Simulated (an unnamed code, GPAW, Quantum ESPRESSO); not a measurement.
# Simulated XPS, UPS and emission spectra of AlN, part 3 of 8

Wanted: projected DOS of AlN, weighted into photoemission and X-ray emission spectra, at several levels of theory.

unnamed code, Quantum ESPRESSO 7.5 and GPAW 26.7.0; DFT, PBE, plane-wave PAW, default files, scalar-relativistic (the session's first sound run).

So far. Step 3 (With PBEsol): At this level the gap is 4.13 eV on the path. Step 4 (With LDA): At this level the gap is 4.24 eV on the path.

The database entry behind the starting cell differs from later determinations by our own check (inner coordinate u about 0.002 short), so it need not match the best structure at ambient conditions.

### Step 5. The same cell in Quantum ESPRESSO

This step: DFT, PBE, plane waves, ultrasoft GBRV pseudopotentials, scalar-relativistic (Quantum ESPRESSO 7.5).

The main run's cell is run in Quantum ESPRESSO, with other potentials, to see which digits hang on the program.

File scf.in:

```
&control
  calculation = 'scf'
  prefix = 'pes'
  outdir = './tmp'
  pseudo_dir = './pp'
  tprnfor = .true.
  tstress = .true.
/
&system
  ibrav = 0
  nat = 4
  ntyp = 2
  ecutwfc = 40.0
  ecutrho = 200.0
  occupations = 'smearing'
  nbnd = 20
  smearing = 'fd'
  degauss = 0.00147
/
&electrons
  conv_thr = 4e-09
  mixing_beta = 0.5
  electron_maxstep = 120
/
ATOMIC_SPECIES
Al 26.9815 al_pbe_v1.uspp.F.UPF
N 14.0070 n_pbe_v1.2.uspp.F.UPF
CELL_PARAMETERS angstrom
 3.113000000 0.000000000 0.000000000
 -1.556500000 2.695937082 0.000000000
 0.000000000 0.000000000 4.981000000
ATOMIC_POSITIONS crystal
Al 0.666666667 0.333333333 0.500000000
Al 0.333333333 0.666666667 0.000000000
N 0.666666667 0.333333333 0.880000000
N 0.333333333 0.666666667 0.380000000
K_POINTS automatic
12 12 6 0 0 0
```

On the command line:

```sh
OMP_NUM_THREADS=1 mpirun -n 2 pw.x -nk 2 -in scf.in > scf.out
```

The log of the run:

```text
Program PWSCF v.7.5 starts

     This program is part of the open-source Quantum ESPRESSO suite
     for quantum simulation of materials; please cite
         "P. Giannozzi et al., J. Phys.:Condens. Matter 21 395502 (2009);
         "P. Giannozzi et al., J. Phys.:Condens. Matter 29 465901 (2017);
         "P. Giannozzi et al., J. Chem. Phys. 152 154105 (2020);
          URL
     in publications or presentations arising from this work. More details at

     Parallel version (MPI & OpenMP), running on       2 processor cores
     Number of MPI processes:                 2
     Threads/MPI process:                     1

     MPI processes distributed on     1 nodes
     7819 MiB available memory on the printing compute node when the environment starts

     Current dimensions of program PWSCF are:
     Max number of different atomic species (ntypx) = 10
     Max number of k-points (npk) =  40000
     Max angular momentum in pseudopotentials (lmaxx) =  4
     Message from routine setup:
     using ibrav=0 with symmetry is DISCOURAGED, use correct ibrav instead

     K-points division:     npool     =       2
     Subspace diagonalization in iterative solution of the eigenvalue problem:
     a serial algorithm will be used

     G-vector sticks info
     --------------------
     sticks:   dense  smooth     PW     G-vecs:    dense   smooth      PW
     Sum         475     379    121                13393     9619    1725

     Using Slab Decomposition

     bravais-lattice index     =            0
     lattice parameter (alat)  =       5.8827  a.u.
     unit-cell volume          =     282.0993 (a.u.)^3
     number of atoms/cell      =            4
     number of atomic types    =            2
     number of electrons       =        16.00
     number of Kohn-Sham states=           20
     kinetic-energy cutoff     =      40.0000  Ry
     charge density cutoff     =     200.0000  Ry
     scf convergence threshold =      4.0E-09
     mixing beta               =       0.5000
     number of iterations used =            8  plain     mixing
     Exchange-correlation= SLA  PW   PBE  PBE
                           (   1   4   3   4   0   0   0)

     celldm(1)=   5.882717  celldm(2)=   0.000000  celldm(3)=   0.000000
     celldm(4)=   0.000000  celldm(5)=   0.000000  celldm(6)=   0.000000

     crystal axes: (cart. coord. in units of alat)
               a(1) = (   1.000000   0.000000   0.000000 )
               a(2) = (  -0.500000   0.866025   0.000000 )
               a(3) = (   0.000000   0.000000   1.600064 )

     reciprocal axes: (cart. coord. in units 2 pi/alat)
               b(1) = (  1.000000  0.577350 -0.000000 )
               b(2) = (  0.000000  1.154701  0.000000 )
               b(3) = (  0.000000 -0.000000  0.624975 )

     PseudoPot. # 1 for Al read from file:
     ./pp/al_pbe_v1.uspp.F.UPF
     Pseudo is Ultrasoft + core correction, Zval =  3.0
     Generated by new atomic code, or converted to UPF format
     Using radial grid of  893 points,  3 beta functions with:
                l(1) =   0
                l(2) =   1
                l(3) =   2
     Q(r) pseudized with  8 coefficients,  rinner =    0.900   0.900   0.900
                                                       0.900   0.900

     PseudoPot. # 2 for N  read from file:
     ./pp/n_pbe_v1.2.uspp.F.UPF
     Pseudo is Ultrasoft + core correction, Zval =  5.0
     Generated by new atomic code, or converted to UPF format
     Using radial grid of  729 points,  4 beta functions with:
                l(1) =   0
                l(2) =   0
                l(3) =   1
                l(4) =   1
     Q(r) pseudized with  8 coefficients,  rinner =    0.900   0.900   0.900

     atomic species   valence    mass     pseudopotential
     Al                3.00    26.98150     Al( 1.00)
     N                 5.00    14.00700     N ( 1.00)

     12 Sym. Ops. (no inversion) found ( 6 have fractional translation)

   Cartesian axes

     site n.     atom                  positions (alat units)
         1        Al     tau(   1) = (   0.5000000   0.2886751   0.8000321  )
         2        Al     tau(   2) = (  -0.0000000   0.5773503   0.0000000  )
         3        N      tau(   3) = (   0.5000000   0.2886751   1.4080565  )
         4        N      tau(   4) = (  -0.0000000   0.5773503   0.6080244  )

     number of k points=    76  Fermi-Dirac smearing, width (Ry)=  0.0015
                       cart. coord. in units 2pi/alat
        k(    1) = (   0.0000000   0.0000000   0.0000000), wk =   0.0023148
        k(    2) = (   0.0000000   0.0000000   0.1041625), wk =   0.0046296
        k(    3) = (   0.0000000   0.0000000   0.2083250), wk =   0.0046296
        k(    4) = (   0.0000000   0.0000000  -0.3124875), wk =   0.0023148
        k(    5) = (   0.0000000   0.0962250   0.0000000), wk =   0.0138889
        k(    6) = (   0.0000000   0.0962250   0.1041625), wk =   0.0277778
        k(    7) = (   0.0000000   0.0962250   0.2083250), wk =   0.0277778
        k(    8) = (   0.0000000   0.0962250  -0.3124875), wk =   0.0138889
        k(    9) = (   0.0000000   0.1924501   0.0000000), wk =   0.0138889
        k(   10) = (   0.0000000   0.1924501   0.1041625), wk =   0.0277778
        k(   11) = (   0.0000000   0.1924501   0.2083250), wk =   0.0277778
        k(   12) = (   0.0000000   0.1924501  -0.3124875), wk =   0.0138889
        k(   13) = (   0.0000000   0.2886751   0.0000000), wk =   0.0138889
        k(   14) = (   0.0000000   0.2886751   0.1041625), wk =   0.0277778
        k(   15) = (   0.0000000   0.2886751   0.2083250), wk =   0.0277778
        k(   16) = (   0.0000000   0.2886751  -0.3124875), wk =   0.0138889
[...]
k(   69) = (   0.2500000   0.5292377   0.0000000), wk =   0.0277778
        k(   70) = (   0.2500000   0.5292377   0.1041625), wk =   0.0555556
        k(   71) = (   0.2500000   0.5292377   0.2083250), wk =   0.0555556
        k(   72) = (   0.2500000   0.5292377  -0.3124875), wk =   0.0277778
        k(   73) = (   0.3333333   0.5773503   0.0000000), wk =   0.0046296
        k(   74) = (   0.3333333   0.5773503   0.1041625), wk =   0.0092593
        k(   75) = (   0.3333333   0.5773503   0.2083250), wk =   0.0092593
        k(   76) = (   0.3333333   0.5773503  -0.3124875), wk =   0.0046296

     Dense  grid:    13393 G-vectors     FFT dimensions: (  27,  27,  48)

     Smooth grid:     9619 G-vectors     FFT dimensions: (  24,  24,  40)

[...]
11.7998  13.7870  17.5163  18.1715  18.1715  19.3477  19.7843  19.7843
    22.0019  22.0019  22.5864  25.0478

          k = 0.0000 0.0000 0.2083 (  1195 PWs)   bands (ev):

    -7.6853  -6.6398   2.4446   5.2203   6.4222   6.4222   6.7578   6.7578
    12.7452  13.8534  17.2257  18.1885  18.2200  18.2200  19.0849  19.0849
    23.2125  23.2125  23.7287  25.9509

          k = 0.0000 0.0000-0.3125 (  1194 PWs)   bands (ev):

    -7.2070  -7.2070   3.7767   3.7767   6.5877   6.5877   6.5877   6.5877
    13.5444  13.5444  17.3783  17.3783  18.5177  18.5177  18.5177  18.5177
    24.8844  24.8844  24.9204  24.9247

          k = 0.0000 0.0962 0.0000 (  1191 PWs)   bands (ev):

    -8.0142  -5.8730   1.1842   5.8461   6.1423   6.5163   6.9177   7.0699
    11.7296  14.0874  17.3289  17.6109  18.4574  19.8562  20.2108  20.2411
    20.6833  21.1991  23.0948  24.7324

          k = 0.0000 0.0962 0.1042 (  1190 PWs)   bands (ev):

    -7.9083  -6.0799   1.5470   5.8932   6.1761   6.1905   6.8499   6.8616
    12.1293  14.1481  17.0823  17.6129  18.4085  19.2915  19.7453  19.9038
    21.4815  21.6980  23.5938  25.1061

          k = 0.0000 0.0962 0.2083 (  1197 PWs)   bands (ev):

    -7.6011  -6.5722   2.4930   5.0802   6.0854   6.3246   6.5828   6.7117
    12.9702  14.1725  16.7244  17.4326  18.4398  18.5899  19.2432  19.2651
    22.6862  22.9526  24.6403  25.4945

          k = 0.0000 0.0962-0.3125 (  1198 PWs)   bands (ev):

    -7.1294  -7.1294   3.7549   3.7549   6.3213   6.3213   6.5142   6.5142
    13.7731  13.7731  16.8818  16.8818  18.7258  18.7258  18.7358  18.7358
    24.1338  24.1338  24.6693  24.6693

          k = 0.0000 0.1925 0.0000 (  1190 PWs)   bands (ev):

[...]
20.9524  21.4525  23.9899  26.3352

          k = 0.0000 0.1925 0.1042 (  1189 PWs)   bands (ev):

[...]
21.2479  21.6511  24.3983  26.3714

          k = 0.0000 0.1925 0.2083 (  1193 PWs)   bands (ev):

[...]
22.1299  22.6746  24.5986  26.3198

          k = 0.0000 0.1925-0.3125 (  1202 PWs)   bands (ev):

[...]
23.4273  23.4273  24.3473  24.3473

          k = 0.0000 0.2887 0.0000 (  1200 PWs)   bands (ev):

[...]
21.6577  22.4446  24.2821  27.1486

          k = 0.0000 0.2887 0.1042 (  1208 PWs)   bands (ev):

[...]
21.5760  22.4864  24.4587  26.9758

          k = 0.0000 0.2887 0.2083 (  1191 PWs)   bands (ev):

[...]
21.8852  23.0517  24.1039  26.2930

          k = 0.0000 0.2887-0.3125 (  1206 PWs)   bands (ev):

[...]
22.9430  22.9430  24.4172  24.4172

          k = 0.0000 0.3849 0.0000 (  1206 PWs)   bands (ev):

[...]
k = 0.0000 0.3849 0.1042 (  1203 PWs)   bands (ev):

[...]
k = 0.0000 0.3849 0.2083 (  1208 PWs)   bands (ev):

[...]
k = 0.0000 0.3849-0.3125 (  1198 PWs)   bands (ev):

[...]
k = 0.0000 0.4811 0.0000 (  1204 PWs)   bands (ev):

[...]
k = 0.0000 0.4811-0.3125 (  1206 PWs)   bands (ev):

[...]
k = 0.0000-0.5774 0.0000 (  1216 PWs)   bands (ev):

[...]
k = 0.0000-0.5774 0.1042 (  1214 PWs)   bands (ev):

[...]
k = 0.0000-0.5774 0.2083 (  1206 PWs)   bands (ev):

[...]
k = 0.0000-0.5774-0.3125 (  1200 PWs)   bands (ev):

[...]
k = 0.0833 0.1443-0.3125 (  1198 PWs)   bands (ev):

[...]
k = 0.0833 0.2406-0.3125 (  1192 PWs)   bands (ev):

[...]
k = 0.0833 0.3368-0.3125 (  1198 PWs)   bands (ev):

[...]
k = 0.0833 0.4330-0.3125 (  1194 PWs)   bands (ev):

[...]
k = 0.0833 0.5292-0.3125 (  1208 PWs)   bands (ev):

[...]
k = 0.1667 0.2887-0.3125 (  1198 PWs)   bands (ev):

[...]
k = 0.1667 0.3849-0.3125 (  1206 PWs)   bands (ev):

[...]
k = 0.1667 0.4811-0.3125 (  1206 PWs)   bands (ev):

[...]
k = 0.1667 0.5774-0.3125 (  1216 PWs)   bands (ev):

[...]
k = 0.2500 0.4330 0.1042 (  1210 PWs)   bands (ev):

[...]
k = 0.2500 0.4330 0.2083 (  1210 PWs)   bands (ev):

[...]
k = 0.2500 0.4330-0.3125 (  1202 PWs)   bands (ev):

[...]
k = 0.2500 0.5292 0.0000 (  1215 PWs)   bands (ev):

[...]
22.5037  24.5577  26.0372  27.0523

          k = 0.2500 0.5292 0.1042 (  1213 PWs)   bands (ev):

[...]
22.6645  24.1616  25.3373  26.5234

          k = 0.2500 0.5292 0.2083 (  1213 PWs)   bands (ev):

[...]
22.8768  23.4638  25.0249  26.1453

          k = 0.2500 0.5292-0.3125 (  1210 PWs)   bands (ev):

[...]
23.2049  23.2049  25.6128  25.6128

          k = 0.3333 0.5774 0.0000 (  1200 PWs)   bands (ev):

    -5.5751  -5.5751   2.2696   3.3081   3.3081   4.6692   4.7000   4.7000
    12.1612  15.4803  16.7845  16.7845  18.5563  18.5563  20.2077  21.6527
    21.6527  25.5793  25.5793  25.9628

          k = 0.3333 0.5774 0.1042 (  1197 PWs)   bands (ev):

    -5.5639  -5.5639   2.3847   2.9169   2.9169   4.4281   5.2137   5.2137
    12.5626  15.4241  16.2345  16.2345  18.6965  18.6965  20.1998  22.0576
    22.0576  24.4737  25.4373  25.4373

          k = 0.3333 0.5774 0.2083 (  1212 PWs)   bands (ev):

    -5.5414  -5.5414   2.4344   2.4344   2.7200   3.8647   5.9663   5.9663
    13.5254  15.1733  15.3410  15.3410  18.8546  18.8546  20.3189  22.3771
    22.7142  22.7142  25.2750  25.2750

          k = 0.3333 0.5774-0.3125 (  1224 PWs)   bands (ev):

    -5.5300  -5.5300   2.2513   2.2513   3.2402   3.2402   6.3000   6.3000
    14.5367  14.5367  14.9376  14.9376  18.9128  18.9128  20.9357  20.9357
    22.9603  22.9603  25.2766  25.2766

     the Fermi energy is    10.2201 ev

!    total energy              =     -54.10057114 Ry
     estimated scf accuracy    <          6.8E-10 Ry
     smearing contrib. (-TS)   =       0.00000000 Ry
     internal energy E=F+TS    =     -54.10057114 Ry

     The total energy is F=E-TS. E is the sum of the following terms:
     one-electron contribution =      -2.20880619 Ry
     hartree contribution      =      11.40562827 Ry
     xc contribution           =     -19.81094493 Ry
     ewald contribution        =     -43.48644830 Ry

     convergence has been achieved in   9 iterations

     Forces acting on atoms (cartesian axes, Ry/au):

     atom    1 type  1   force =     0.00000000   -0.00000000   -0.00492476
     atom    2 type  1   force =     0.00000000    0.00000000   -0.00492476
     atom    3 type  2   force =    -0.00000000    0.00000000    0.00492476
     atom    4 type  2   force =     0.00000000    0.00000000    0.00492476

     Total force =     0.009850     Total SCF correction =     0.000002

     Computing stress (Cartesian axis) and pressure

          total   stress  (Ry/bohr**3)                   (kbar)     P=       42.26
   0.00024796  -0.00000000   0.00000000           36.48       -0.00        0.00
   0.00000000   0.00024796   0.00000000            0.00       36.48        0.00
   0.00000000   0.00000000   0.00036596            0.00        0.00       53.83

     XML data file, charge density, pseudopotentials, collected wavefunctions

     Called by init_run:

     Called by electrons:

     Called by c_bands:

     Called by *egterg:

     Called by h_psi:

     General routines

     Parallel routines

=------------------------------------------------------------------------------=
   JOB DONE.
=------------------------------------------------------------------------------=
```

Numbers from this step:

```
free energy       : -736.0758 eV
Fermi energy      : 10.22 eV
pressure          : 4.226 GPa
gap on the k-mesh : 4.202 eV
```

At this level the gap is 4.20 eV on the k-mesh of the self-consistent run, which can miss the band edges.

(Part 3 of 8 ends here.)

[Logs are printed without paths, hosts, clocks, repeated set-up lines and the standing remarks that a program may print on its own settings, such as how far it seeks lower states.]

[Hosts, paths, dates, database ids (printed as entryN), source tags and the programs' standing remarks are cut or masked in the printed files.]

[Maps of the electrostatic potential energy from the unnamed code leave out the sawtooth potential of an applied field or a dipole correction, so their vacuum need not be flat; work functions include it.]

[Peak lists hold at most the 14 tallest peaks of each spectrum; further lines can be left out.]
